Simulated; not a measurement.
# Pressure against volume in CdO5

The cell was found from a proposed guess, not taken from experiment.

Computed with DFT PBE, scalar-relativistic, plane waves, PAW. Plane waves to 420 eV, a 12×12×4 mesh through Γ for the 6-atom cell and 0.10 eV Gaussian smearing; no spin polarisation.

```
Cd O
1.0
     3.77967    0.00000    0.00000
    -1.88984    3.27329    0.00000
     0.00000    0.00000    8.85548
Cd O
1 5
Direct
  0.00000 0.00000 0.00000
  0.00000 0.00000 0.56853
  0.00000 0.00000 0.43147
  0.66667 0.33333 0.56850
  0.66667 0.33333 0.43150
  0.33333 0.66667 0.00000
```

The cell was set to several volumes, with shape and atoms relaxed at each where symmetry leaves them free. Pressure is positive in compression, and energies count from the lowest row. No row has a gap on its mesh.

| row | V (Å³/atom) | P (GPa) | ΔE (meV/atom) |
| --- | --- | --- | --- |
| 1 | 16.069 | 0.65 | 3.5 |
| 2 | 16.617 | 0.40 | 1.8 |
| 3 | 17.164 | ? | ? |
| 4 | 17.712 | 0.12 | 0.2 |
| 5 | 18.260 | 0.00 | 0.0 |
| 6 | 18.808 | -0.06 | 0.0 |
| 7 | 19.356 | -0.09 | 0.1 |
| 8 | 20.086 | -0.14 | 0.5 |

Problem. Find B = −V·ΔP/ΔV from rows 4 and 6 and from rows 1 and 2, and from the two its slope B′ and its value B0 at zero pressure.

Solution. Rows 4 and 6 give −(17.712 + 18.808)/2 × (-0.06 − (0.12))/(18.808 − 17.712) = 3.0 GPa at a mean pressure of 0.03 GPa. Rows 1 and 2 give −(16.069 + 16.617)/2 × (0.40 − (0.65))/(16.617 − 16.069) = 7.5 GPa at a mean pressure of 0.53 GPa. So B′ = (7.5 − 3.0)/(0.53 − (0.03)) = 9.00 and B0 = 3.0 − 9.00 × (0.03) = 2.7 GPa. A third-order Birch–Murnaghan fit to all the energies gives B0 = 1.8 GPa and B′ = 15.0.

Problem. Estimate the pressure and energy of row 3.

Solution. From row 5, V0 = 18.260 × (1 + (0.00)/2.7) = 18.260 Å³/atom. Murnaghan's form P = (B0/B′)·[(V0/V)^B′ − 1] gives (2.7/9.00) × [(18.260/17.164)^9.00 − 1] = 0.22 GPa; the computed pressure is 0.23 GPa, so the estimate is off by -0.01 GPa. The work of compression from row 4, with the mean of the two pressures, gives ΔE = 0.2 + (0.22 + 0.12)/2 × (17.712 − 17.164)/160.2 × 1000 = 0.8 meV/atom (1 eV/Å³ = 160.2 GPa); the computed value is 0.8 meV/atom.

Weakly bound directions are ill-defined at this level, which has no dispersion term. The zero gap may come from the functional, which often closes small gaps, or the cell may be a true semimetal. All volumes keep the k mesh of the relaxed cell. Symmetry constrained the relaxation, so the result can be a saddle point.

Wall time of the runs with 6 atoms in the input, where recorded: PBE cell relaxation (2 runs), 59 s to 2.1 min each; PBE fixed-volume relaxation (7 runs), 2.8 to 3.9 min each. They ran on one thread of Intel Xeon at 2.5 GHz (Skylake/Cascade Lake). Launch command: `dft run input.yaml --threads 1 --pin off --max-ram 2560MiB --backend cpu --events-out ev --progress --plain --runs-dir out`. Each time covers all that its run computed. The hosts were shared, and the program was a development build.
